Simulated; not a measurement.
# Li: one contact scaled

Aim: change the length of one contact in Li (Li1–Li2) by moving its two atoms, all else held, and follow energy and force. The runs shown use LAPW and crystal datasets. Companion runs by PAW are cited. Its runs: the reference run (LAPW); shortest bond scaled by 1 (crystal datasets); shortest bond scaled by 0.94 (LAPW); shortest bond scaled by 0.88 (LAPW); shortest bond scaled by 0.76 (LAPW and crystal datasets); shortest bond scaled by 0.58 (LAPW and crystal datasets).

Method: DFT r²SCAN, with the methods named in each step.

1 further run of the same task is left out (it didn't finish).

## Step 1: The starting structure

Symmetry: Fd-3m, No. 227, cubic system. The conventional cell has a = 5.867 Å, b = 5.867 Å, c = 5.867 Å, α = 90.00°, β = 90.00°, γ = 90.00°. Li (site symmetry -43m) has 4 Li at 2.54 Å as nearest neighbours.

Structure file:

```cif
data_structure
_symmetry_space_group_name_H-M 'Fd-3m:1'
_symmetry_Int_Tables_number 227
_cell_length_a 5.8666
_cell_length_b 5.8666
_cell_length_c 5.8666
_cell_angle_alpha 90.000
_cell_angle_beta 90.000
_cell_angle_gamma 90.000
_cell_volume 201.91
loop_
_atom_site_label
_atom_site_type_symbol
_atom_site_symmetry_multiplicity
_atom_site_Wyckoff_symbol
_atom_site_fract_x
_atom_site_fract_y
_atom_site_fract_z
_atom_site_occupancy
Li1 Li 8 b 0.00000 0.50000 0.00000 1
```

The file gives the conventional cell by its symmetry; the runs use the cell typed in the input.

Atoms are numbered in the order of the input: Li1, Li2.

## Step 2: The bond as given, LAPW

File input.yaml:

```yaml
crystal:
  lattice:
    - [0.0, 2.9332963867, 2.9332963867]
    - [2.9332963867, 0.0, 2.9332963867]
    - [2.9332963867, 2.9332963867, 0.0]
  atoms:
    - { symbol: Li, position: [-0.125, -0.125, -0.125] }
    - { symbol: Li, position: [0.125, 0.125, 0.125] }
kpoints:
  mp_grid: { grid: [9, 9, 9] }
scf:
  occupations: { method: fermi_dirac, width: 0.05 }
hamiltonian:
  xc: r2scan
  pseudopotentials: { kind: all_electron, lapw: { basis_error: 0.001 } }
output:
  forces: true
  stress: true
  eigenvalues: true
  populations: true
```

On the command line:

```bash
> dft run input.yaml --threads 1 --pin off --max-ram 2048MiB --backend cpu --events-out ev --progress --plain --runs-dir out
```

Standard output (excerpt; [...] marks lines left out):

```text
Li: projections on atomic orbitals take those of the free atom 1s2 2s1, of charge +0.00 (hamiltonian.pseudopotentials.projection_atoms)
LAPW: plane waves up to 5.489 Å⁻¹, error target 1.0e-3 eV per atom; small_component_spin mean_spin; Li in spheres of 1.270 Å, 3 of its electrons in bands, Dirac shells []
[...]
Pseudopotentials: kind: all_electron
Pseudopotential: Li, LAPW, valence charge 3, Koelling and Harmon's equation, gaussian nucleus
Functional definition: r2SCAN
[...]
Crystal: 2 atoms, lattice volume = 50.477 Å³
Basis set: ecut = 114.80394903966554 eV, 137 PW (Γ), exchange–correlation at level 3
Bands: 7, of which v1, the nominal top of the filled ones, is band 3 counted from 1 (2 counted from 0)
Symmetry: 48 space group operations
Space group: Fd-3m (ITA 227), of the structure as read, at distance tolerance 3.7e-5 Å
k-points: 35 of 729
[...]
SCF iter   1: F=—  HF=-409.226605 eV  |F-HF|=—  |Δ(HF+E_count)|=         —  Δρ=4.19e-3  dr2=2.22e-2  dr2_τ=3.77e-4  ethr=3.72e-4  ⟨swp⟩=3.1  Hψ=1885  notcnv=0
[...]
the basis was enlarged: its passes take 231.6 KiB over the memory plan, 1 of 1 planned eigensolver slots
SCF iter   5: F=-409.228139 eV  HF=-409.228139 eV  |F-HF|=1.21e-7  |Δ(HF+E_count)|=   4.11e-6  Δρ=3.20e-6  dr2=9.18e-9  dr2_τ=3.48e-10  ethr=3.11e-9  ⟨swp⟩=3.0  Hψ=611  notcnv=0
[...]
SCF converged after 5 iterations
Free energy (F): -409.228139 eV
[...]
E sigma→0 (E₀):  -409.225902 eV
Entropy (-TS):   -0.004474 eV (-2.237 meV/atom)
Fermi energy:    0.583171 eV
[...]
--- Forces (eV/Å), atoms counted from 1 ---
  atom   1  Li     0.00000000     0.00000000     0.00000000
  atom   2  Li     0.00000000     0.00000000     0.00000000
[...]
--- Stress (GPa, compression-positive) ---
        0.195511      -0.000000       0.000000
       -0.000000       0.195511      -0.000000
        0.000000      -0.000000       0.195511
  P = ⅓ Tr σ = 0.1955 GPa (1.955 kbar)
--- Band table (eV; the first three rows and the last of 35) ---
  k-point 0: bands = ["-48.9290", "-48.8491", "-3.2105", "6.8648", "6.8648", "6.8648", "7.9223"]
[...]
--- Löwdin populations: 2 sites ---
  site symbol       q [e]
     0     Li      2.8547
     1     Li      2.8547
  spilling = 0.048440 (of n_electrons = 6.000000)
```

Run time: 1.7 s. Hardware: 1 thread of Arm Neoverse V1, shared host; peak memory 0.2 GiB.

In short: pressure 0.20 GPa; no gap.

## Step 3: Shortest bond scaled by 1, crystal datasets

Edit input.yaml of step 2 so:

```diff
@@ -14,3 +14,3 @@
   xc: r2scan
-  pseudopotentials: { kind: all_electron, lapw: { basis_error: 0.001 } }
+  pseudopotentials: { kind: all_electron, datasets: crystal }
 output:
@@ -19,2 +19,2 @@
   eigenvalues: true
-  populations: true
+  efg: { contact_densities: true }
```

On the command line:

```bash
> dft run input.yaml --threads 1 --pin off --max-ram 2048MiB --backend cpu --events-out ev --progress --plain --runs-dir out
```

Standard output (excerpt; [...] marks lines left out):

```text
[...]
[... 1 set-up line as earlier in the session ...]
Pseudopotential: Li, paw, valence charge 1, recommended cutoff 100 eV (normal), Koelling and Harmon's equation, gaussian nucleus
[... 1 set-up line as earlier in the session ...]
[...]
Crystal: 2 atoms, lattice volume = 50.477 Å³
Basis set: ecut = 100 eV, 113 PW (Γ), exchange–correlation on 54×54×54 points (27 copies of the dense FFT grid, shifted against one another)
Bands: 5, of which v1, the nominal top of the filled ones, is band 1 counted from 1 (0 counted from 0)
[... 2 set-up lines as earlier in the session ...]
k-points: 35 of 729
[...]
SCF iter   1: F=—  HF=-409.291284 eV  |F-HF|=—  |Δ(HF+E_count)|=         —  Δρ=4.82e-3  dr2=2.83e-2  dr2_τ=2.29e-4  ethr=1.55e-3  ⟨swp⟩=3.7  Hψ=1341  notcnv=0
[...]
Fermi energy:    0.582744 eV
[...]
  The terms above E_closure are by the made datasets' own strengths, without shells solved beside the bands.
--- Forces (eV/Å), atoms counted from 1 ---
  atom   1  Li     0.00000000     0.00000000    -0.00000000
  atom   2  Li    -0.00000000     0.00000000     0.00000000
[...]
--- Stress (GPa, compression-positive) ---
        0.197884      -0.000000       0.000000
        0.000000       0.197884       0.000000
        0.000000       0.000000       0.197884
  P = ⅓ Tr σ = 0.1979 GPa (1.979 kbar)
--- PAW observables at the nuclei: V_zz in 10²¹ V/m², potentials from the cell's mean, atoms counted from 1 ---
  atom   1  Li V_zz =    -0.000000   η = 0.0000   by run symmetry: forbidden
            electrostatic potential = -159.903247 V   contact ρ = 94.349793 e/Å³
  atom   2  Li V_zz =    -0.000000   η = 0.0000   by run symmetry: forbidden
            electrostatic potential = -159.903247 V   contact ρ = 94.349793 e/Å³
--- Band table (eV; the first three rows and the last of 35) ---
  k-point 0: bands = ["-3.2107", "6.8642", "6.8642"]
[...]
```

Run time: 1.4 s. Hardware: 1 thread of Arm Neoverse V1, shared host; peak memory 0.25 GiB.

Read from it: pressure 0.20 GPa; no gap.

## Step 4: Shortest bond scaled by 0.94, LAPW

File input.yaml:

```yaml
crystal:
  lattice:
    - [0.0, 2.9332963867, 2.9332963867]
    - [2.9332963867, 0.0, 2.9332963867]
    - [2.9332963867, 2.9332963867, 0.0]
  atoms:
    - { symbol: Li, position: [-0.1475, -0.1175, -0.1175] }
    - { symbol: Li, position: [0.1475, 0.1175, 0.1175] }
kpoints:
  mp_grid: { grid: [9, 9, 9] }
scf:
  occupations: { method: fermi_dirac, width: 0.05 }
hamiltonian:
  xc: r2scan
  pseudopotentials: { kind: all_electron, lapw: { basis_error: 0.001 } }
output:
  forces: true
  stress: true
  eigenvalues: true
  populations: true
```

On the command line:

```bash
> dft run input.yaml --threads 1 --pin off --max-ram 2048MiB --backend cpu --events-out ev --progress --plain --runs-dir out
```

Standard output (excerpt; [...] marks lines left out):

```text
Li: projections on atomic orbitals take those of the free atom 1s2 2s1, of charge +0.00 (hamiltonian.pseudopotentials.projection_atoms)
LAPW: plane waves up to 5.974 Å⁻¹, error target 1.0e-3 eV per atom; small_component_spin mean_spin; Li in spheres of 1.194 Å, 3 of its electrons in bands, Dirac shells []
[...]
[... 3 set-up lines as earlier in the session ...]
[...]
Crystal: 2 atoms, lattice volume = 50.477 Å³
Basis set: ecut = 135.99313596827997 eV, 169 PW (Γ), exchange–correlation at level 3
Bands: 7, of which v1, the nominal top of the filled ones, is band 3 counted from 1 (2 counted from 0)
Symmetry: 12 space group operations
Space group: R-3m (ITA 166), of the structure as read, at distance tolerance 3.7e-5 Å
k-points: 85 of 729
[...]
SCF iter   5: F=-409.212138 eV  HF=-409.212138 eV  |F-HF|=4.54e-8  |Δ(HF+E_count)|=   1.89e-5  Δρ=2.36e-6  dr2=5.70e-9  dr2_τ=8.54e-10  ethr=5.42e-9  ⟨swp⟩=3.0  Hψ=1567  notcnv=0
[...]
SCF converged after 5 iterations
Free energy (F): -409.212138 eV
[...]
E sigma→0 (E₀):  -409.209825 eV
Entropy (-TS):   -0.004626 eV (-2.313 meV/atom)
Fermi energy:    0.568351 eV
[...]
--- Forces (eV/Å), atoms counted from 1 ---
  atom   1  Li    -0.13139626     0.13139626     0.13139626
  atom   2  Li     0.13139626    -0.13139626    -0.13139626
[...]
--- Stress (GPa, compression-positive) ---
        0.182395      -1.223335      -1.223335
       -1.223335       0.182395       1.223335
       -1.223335       1.223335       0.182395
  P = ⅓ Tr σ = 0.1824 GPa (1.824 kbar)
--- Band table (eV; the first three rows and the last of 85) ---
  k-point 0: bands = ["-48.9515", "-48.8677", "-3.2083", "6.4754", "7.0835", "7.0835", "7.7617"]
[...]
--- Löwdin populations: 2 sites ---
  site symbol       q [e]
     0     Li      2.8533
     1     Li      2.8533
  spilling = 0.048884 (of n_electrons = 6.000000)
```

It took 3.7 s on 1 thread of Arm Neoverse V1, shared host; peak memory 0.21 GiB.

Read from it: pressure 0.18 GPa; no gap; largest force 0.228 eV/Å.

## Step 5: Shortest bond scaled by 0.88, LAPW

Edit input.yaml of step 4 so:

```diff
@@ -6,4 +6,4 @@
   atoms:
-    - { symbol: Li, position: [-0.1475, -0.1175, -0.1175] }
-    - { symbol: Li, position: [0.1475, 0.1175, 0.1175] }
+    - { symbol: Li, position: [-0.17, -0.11, -0.11] }
+    - { symbol: Li, position: [0.17, 0.11, 0.11] }
 kpoints:
```

On the command line:

```bash
> dft run input.yaml --threads 1 --pin off --max-ram 2048MiB --backend cpu --events-out ev --progress --plain --runs-dir out
```

Standard output (excerpt; [...] marks lines left out):

```text
Li: projections on atomic orbitals take those of the free atom 1s2 2s1, of charge +0.00 (hamiltonian.pseudopotentials.projection_atoms)
LAPW: plane waves up to 6.513 Å⁻¹, error target 1.0e-3 eV per atom; small_component_spin mean_spin; Li in spheres of 1.118 Å, 3 of its electrons in bands, Dirac shells []
[...]
[... 3 set-up lines as earlier in the session ...]
[...]
Crystal: 2 atoms, lattice volume = 50.477 Å³
Basis set: ecut = 161.62027883179968 eV, 259 PW (Γ), exchange–correlation at level 3
Bands: 7, of which v1, the nominal top of the filled ones, is band 3 counted from 1 (2 counted from 0)
[... 2 set-up lines as earlier in the session ...]
k-points: 85 of 729
[...]
SCF iter   5: F=-409.152736 eV  HF=-409.152736 eV  |F-HF|=1.64e-7  |Δ(HF+E_count)|=   4.41e-5  Δρ=4.43e-6  dr2=1.57e-8  dr2_τ=1.24e-9  ethr=4.74e-9  ⟨swp⟩=3.0  Hψ=1655  notcnv=0
[...]
SCF converged after 5 iterations
Free energy (F): -409.152736 eV
[...]
E sigma→0 (E₀):  -409.150345 eV
Entropy (-TS):   -0.004782 eV (-2.391 meV/atom)
Fermi energy:    0.539509 eV
[...]
--- Forces (eV/Å), atoms counted from 1 ---
  atom   1  Li    -0.32576739     0.32576739     0.32576739
  atom   2  Li     0.32576739    -0.32576739    -0.32576739
[...]
--- Stress (GPa, compression-positive) ---
        0.186194      -2.481503      -2.481503
       -2.481503       0.186194       2.481503
       -2.481503       2.481503       0.186194
  P = ⅓ Tr σ = 0.1862 GPa (1.862 kbar)
--- Band table (eV; the first three rows and the last of 85) ---
  k-point 0: bands = ["-49.0281", "-48.9277", "-3.2045", "6.1449", "7.3155", "7.3155", "7.5687"]
[...]
--- Löwdin populations: 2 sites ---
  site symbol       q [e]
     0     Li      2.8501
     1     Li      2.8501
  spilling = 0.049975 (of n_electrons = 6.000000)
```

Run time: 4 s. Hardware: 1 thread of Arm Neoverse V1, shared host; peak memory 0.23 GiB.

This run gives: pressure 0.19 GPa; no gap; largest force 0.564 eV/Å.

[end of part 1 of 2]
